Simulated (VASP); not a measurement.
# MgSe in VASP 6.6.1, single-point calculation

INCAR

```
SIGMA = 0.02
IBRION = -1
NSW = 0
LASPH = .TRUE.
NELM = 120
LWAVE = .FALSE.
LREAL = .FALSE.
PREC = Accurate
LCHARG = .FALSE.
GGA = PE
EDIFF = 1E-7
ISMEAR = -1
ENCUT = 520
ISIF = 2
NBANDS = 11
```

KPOINTS

```
KPOINTS created by Atomic Simulation Environment
0
Gamma
3 3 3
0 0 0
```

POSCAR

```
Mg Se
 1.0000000000000000
     0.0000000000000000    3.0627477308000000    3.0627477308000000
     3.0627477308000000    0.0000000000000000    3.0627477308000000
     3.0627477308000000    3.0627477308000000    0.0000000000000000
 Mg  Se
   1   1
Cartesian
  0.0000000000000000  0.0000000000000000  0.0000000000000000
  1.5313738654000000  1.5313738654000000  1.5313738654000000
```

The recommended PBE PAW datasets give the neutral cell 8 valence electrons.

Command

```
mpirun -np 1 vasp_std
```

OSZICAR

```
N       E                     dE             d eps       ncg     rms          rms(c)
DAV:   1     0.242622465300E+02    0.24262E+02   -0.30959E+03    88   0.545E+02
DAV:   2    -0.577513268924E+01   -0.30037E+02   -0.29400E+02    97   0.927E+01
DAV:   3    -0.778437797092E+01   -0.20092E+01   -0.20065E+01   103   0.256E+01
DAV:   4    -0.779829146671E+01   -0.13913E-01   -0.13913E-01    97   0.261E+00
DAV:   5    -0.779842172190E+01   -0.13026E-03   -0.13025E-03   103   0.251E-01    0.297E+00
DAV:   6    -0.741595259271E+01    0.38247E+00   -0.83911E-01    94   0.313E+00    0.175E+00
DAV:   7    -0.737612951901E+01    0.39823E-01   -0.30083E-01   103   0.203E+00    0.101E+00
DAV:   8    -0.738322108338E+01   -0.70916E-02   -0.18096E-02   100   0.691E-01    0.372E-01
DAV:   9    -0.738291684852E+01    0.30423E-03   -0.67519E-04   106   0.120E-01    0.204E-01
DAV:  10    -0.738310402913E+01   -0.18718E-03   -0.75953E-04   100   0.116E-01    0.412E-02
DAV:  11    -0.738311436407E+01   -0.10335E-04   -0.79502E-05   100   0.335E-02    0.333E-02
DAV:  12    -0.738311694254E+01   -0.25785E-05   -0.16018E-05   103   0.166E-02    0.532E-03
DAV:  13    -0.738311694769E+01   -0.51538E-08   -0.22485E-07   103   0.260E-03
   1 F= -.73831169E+01 E0= -.73831169E+01  d E =-.593604E-12
```

From OUTCAR

```
k-points           NKPTS =      4   k-points in BZ     NKDIM =      4   number of bands    NBANDS=     11

   NELECT =       8.0000    total number of electrons

   dimension x,y,z NGX =    32 NGY =   32 NGZ =   32
   dimension x,y,z NGXF=    64 NGYF=   64 NGZF=   64

  energy-cutoff  :      520.00
  volume of cell :       57.46
      direct lattice vectors                 reciprocal lattice vectors
     0.000000000  3.062747731  3.062747731    -0.163252100  0.163252100  0.163252100
     3.062747731  0.000000000  3.062747731     0.163252100 -0.163252100  0.163252100
     3.062747731  3.062747731  0.000000000     0.163252100  0.163252100 -0.163252100

 k-points in reciprocal lattice and weights: KPOINTS created by Atomic Simulation Env
   0.00000000  0.00000000  0.00000000       0.037
   0.33333333  0.00000000  0.00000000       0.296
   0.33333333  0.33333333  0.00000000       0.222
  -0.33333333  0.33333333  0.00000000       0.444

 E-fermi :   0.7566

 k-point     1 :       0.0000    0.0000    0.0000
  band No.  band energies     occupation
      1     -11.0936      2.00000
      2       0.2359      2.00000
      3       0.2359      2.00000
      4       0.2359      2.00000
      5       2.4799      0.00000
      6       7.0815      0.00000
      7       7.0815      0.00000
      8       7.0815      0.00000
      9      10.2639      0.00000
     10      10.2639      0.00000
     11      11.2662      0.00000

 k-point     2 :       0.3333    0.0000    0.0000
  band No.  band energies     occupation
      1     -10.7642      2.00000
      2      -2.1746      2.00000
      3      -0.0235      2.00000
      4      -0.0235      2.00000
      5       4.1584      0.00000
      6       7.2069      0.00000
      7       7.2069      0.00000
      8       7.4956      0.00000
      9      10.3564      0.00000
     10      10.3564      0.00000
     11      10.5703      0.00000

 k-point     3 :       0.3333    0.3333    0.0000
  band No.  band energies     occupation
      1     -10.6563      2.00000
      2      -2.0397      2.00000
      3      -0.5517      2.00000
      4      -0.5517      2.00000
      5       4.3080      0.00000
      6       5.2678      0.00000
      7       8.3628      0.00000
      8       9.4097      0.00000
      9       9.4097      0.00000
     10      11.9360      0.00000
     11      14.5610      0.00000

 k-point     4 :      -0.3333    0.3333    0.0000
  band No.  band energies     occupation
      1     -10.5285      2.00000
      2      -2.1439      2.00000
      3      -1.5719      2.00000
      4      -0.4204      2.00000
      5       4.8536      0.00000
      6       6.7054      0.00000
      7       8.1721      0.00000
      8       8.6963      0.00000
      9       9.4285      0.00000
     10      10.4511      0.00000
     11      14.6831      0.00000

  Total       -0.7822301     -0.7822301     -0.7822301     -0.0000000      0.0000000      0.0000000
  in kB      -21.8112947    -21.8112947    -21.8112947     -0.0000000      0.0000000      0.0000000
  external PRESSURE =     -21.8112947 kB  Pullay stress =       0.0000000 kB

 POSITION                                       TOTAL-FORCE (eV/Angst)
 -----------------------------------------------------------------------------------
      0.00000      0.00000      0.00000        -0.000000     -0.000000     -0.000000
      1.53137      1.53137      1.53137         0.000000      0.000000      0.000000
 -----------------------------------------------------------------------------------
    total drift:                                0.000000      0.000000      0.000000

  FREE ENERGIE OF THE ION-ELECTRON SYSTEM (eV)
  ---------------------------------------------------
  free  energy   TOTEN  =        -7.3831169477 eV

  energy  without entropy=       -7.3831169477  energy(sigma->0) =       -7.38311695
```

It converged. Results: gap between bands v and c on the k mesh 2.24 eV; least direct gap on the k mesh 2.24 eV; pressure -2.2 GPa. Band v is the last that the valence electrons fill when counted band by band, and c is the next.

These settings aren't sound, so the numbers aren't properties of the crystal.

On sound settings PBE gives a gap of 2.27 eV on its mesh and a pressure of -2.6 GPa for the intended cell.

The run took about 4.2 s on one core of a shared host (Intel Xeon Platinum 8488C) and held 0.17 GiB at most.
